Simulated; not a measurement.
input.yaml

```yaml
crystal:
  lattice:
    - [0.0, 2.7429220572, 2.7429220572]
    - [2.7429220572, 0.0, 2.7429220572]
    - [2.7429220572, 2.7429220572, 0.0]
  atoms:
    - { symbol: Re, position: [0.125, 0.125, 0.125] }
    - { symbol: Re, position: [0.875, 0.875, 0.875] }
hamiltonian:
  xc: blyp
  pseudopotentials:
    kind: paw
    paw:
      Re: "pseudopotentials/Re.paw"
basis:
  ecutwfc: 420
  fft_grid_basis: typed
kpoints:
  mp_grid: { grid: [11, 11, 11], shift: [0, 0, 0] }
magnetization:
  spin_polarized: false
scf:
  occupations: { method: fermi_dirac, width: 0.1 }
  lower_state_search: "off"
output:
  stress: true
  write_density: true
  write_potential: true
  elf: true
  volumetric_format: npy
```

Terminal output

```
Engine: dft, x86_64-unknown-linux-gnu
Pseudopotentials: kind: paw
Pseudopotential: Re, paw, valence charge 15, recommended cutoff 420 eV (normal) 
Functional definition: BLYP
  parameter beta = 0.0042
  parameter a = 0.04918
  parameter b = 0.132
  parameter c = 0.2533
  parameter d = 0.349
  exchange = b88_x(beta = beta)
  correlation = lyp_c(a = a, b = b, c = c, d = d)
Crystal: 2 atoms, lattice volume = 41.273 Å³
Basis set: ecut = 420 eV, 869 PW (Γ), exchange–correlation on 54×54×54 points (8 copies of the dense FFT grid, shifted against one another)
Bands: 19, of which v1, the nominal top of the filled ones, is band 15 counted from 1 (14 counted from 0)
Symmetry: 48 space group operations
Space group: Fd-3m (ITA 227), of the structure as read, at distance tolerance 3.5e-5 Å
k-points: 56 of 1331
Non-local potential: Re, projectors of the file, l = 0: 3, l = 1: 2, l = 2: 2, l = 3: 1
PAW form: soft (Blöchl's): semilocal exchange-correlation on the pseudo side does not see the compensation charge
PAW frozen core: Re, regenerated for the run's functional, and the local potential with it (the file was generated under x = pbe(κ = 0.804, μ = 0.2195149727645171), c = pbe(β = 0.06672455060314922))
PAW one-centre angular grid: Re, 590 points (default); XC on 64 Gauss nodes
Initial density: superposition of atomic densities (neutral atoms: chi_scale 0, normalization atom), corrected by the library's trained network
Initial wavefunctions: pseudopotential atomic-orbital guess
Functional: x = b88, c = lyp
SCF iter   1: F=—  HF=-21782.666061 eV  |F-HF|=—  |Δ(HF+E_count)|=         —  Δρ=1.03e-2  dr2=5.38e-2  ethr=1.77e-3  ⟨swp⟩=5.0  Hψ=4533  notcnv=0
SCF iter   2: F=—  HF=-21782.658017 eV  |F-HF|=—  |Δ(HF+E_count)|=   8.04e-3  Δρ=6.18e-3  dr2=1.99e-2  ethr=1.79e-4  ⟨swp⟩=1.0  Hψ=1512  notcnv=0
SCF iter   3: F=—  HF=-21782.653182 eV  |F-HF|=—  |Δ(HF+E_count)|=   4.83e-3  Δρ=9.68e-4  dr2=3.82e-4  ethr=6.64e-5  ⟨swp⟩=2.0  Hψ=1494  notcnv=0
SCF iter   4: F=—  HF=-21782.653254 eV  |F-HF|=—  |Δ(HF+E_count)|=   7.21e-5  Δρ=2.17e-4  dr2=2.70e-5  ethr=1.27e-6  ⟨swp⟩=2.5  Hψ=1668  notcnv=0
SCF iter   5: F=—  HF=-21782.653260 eV  |F-HF|=—  |Δ(HF+E_count)|=   5.73e-6  Δρ=6.77e-5  dr2=1.55e-6  ethr=9.01e-8  ⟨swp⟩=2.0  Hψ=1460  notcnv=0
SCF iter   6: F=-21782.653262 eV  HF=-21782.653262 eV  |F-HF|=1.39e-7  |Δ(HF+E_count)|=   1.99e-6  Δρ=1.43e-5  dr2=5.74e-8  ethr=3.33e-10  ⟨swp⟩=6.3  Hψ=6706  notcnv=0
SCF 1 converged in 6 iterations: F = -21782.653262 eV  dr2 = 5.74e-8
SCF converged after 6 iterations
Free energy (F): -21782.653262 eV
Harris-Foulkes:  -21782.653262 eV  (|F-HF|=1.39e-7)
Internal energy: -21782.612568 eV  (E = F + TS)
E sigma→0 (E₀):  -21782.632915 eV
Entropy (-TS):   -0.040694 eV (-20.347 meV/atom)
Fermi energy:    16.262978 eV
--- Per-component energies (eV) ---
  E_band       = -363.255742
  E_kinetic    = 1086.672604
  E_local      = -2563.626196  (includes V_loc(G=0)·N_el)
  E_nonlocal   = 105.784783
  E_hartree    = 946.970147
  E_xc         = -797.786510
  E_vxc        = -594.913039  (∫ρ·V_xc dr)
  E_paw        = -17379.536819  (= ΣΔE_a)
  E_vpaw       = -291.113437  (= ΣTr[D̂ρ^β])
  E_aug_tail   = -0.000162  (compensation charges beyond the density's cutoff)
  E_ewald      = -3181.423972
  E_core_change = 0.333557  (= ΣΔE_core)
  E_smearing   = -0.040694  (= −TS)
  E_closure    = 0.000000  (closes the sum)
  Σ components = -21782.653262   (vs F -21782.653262, Δ=0.00e0)
--- Stress (GPa, compression-positive) ---
       26.895918      -0.000000       0.000000
        0.000000      26.895918      -0.000000
       -0.000000      -0.000000      26.895918
  P = ⅓ Tr σ = 26.8959 GPa (268.959 kbar)
--- Band table (eV; the first three rows and the last of 56) ---
  k-point 0: bands = ["-63.2669", "-62.8083", "-25.6458", "-25.6458", "-25.6458", "-24.4594", "-24.4594", "-24.4594", "9.1037", "12.8201", "12.8201", "13.8277", "13.8277", "13.8277", "16.9181", "16.9181", "16.9181", "20.8127", "20.8127"]
  k-point 1: bands = ["-63.2601", "-62.8153", "-25.6572", "-25.6572", "-25.6440", "-24.4617", "-24.4469", "-24.4469", "9.2696", "12.7406", "12.7406", "13.7984", "13.9788", "13.9788", "16.6828", "16.8884", "16.8884", "20.7870", "20.7870"]
  k-point 2: bands = ["-63.2408", "-62.8355", "-25.6870", "-25.6870", "-25.6399", "-24.4675", "-24.4143", "-24.4143", "9.7428", "12.6412", "12.6412", "13.7240", "14.2178", "14.2178", "16.1196", "16.8867", "16.8867", "20.6959", "20.6959"]
  k-point 55: bands = ["-63.0613", "-63.0186", "-25.9246", "-25.8941", "-25.1427", "-24.9741", "-24.1919", "-24.1635", "11.8473", "11.9981", "13.4891", "13.5554", "14.7907", "15.4667", "15.5038", "15.7149", "19.8317", "20.1784", "20.6223"]
```

Launched by

```sh
dft run input.yaml --threads 2 --pin off --max-ram 5120MiB --backend cpu --events-out ev --progress --plain --runs-dir out
```

On 2 threads of Intel(R) Xeon(R) 6975P-C (Granite Rapids) (shared host) this took about 1.1 s of wall time and 1.8 s of CPU time.
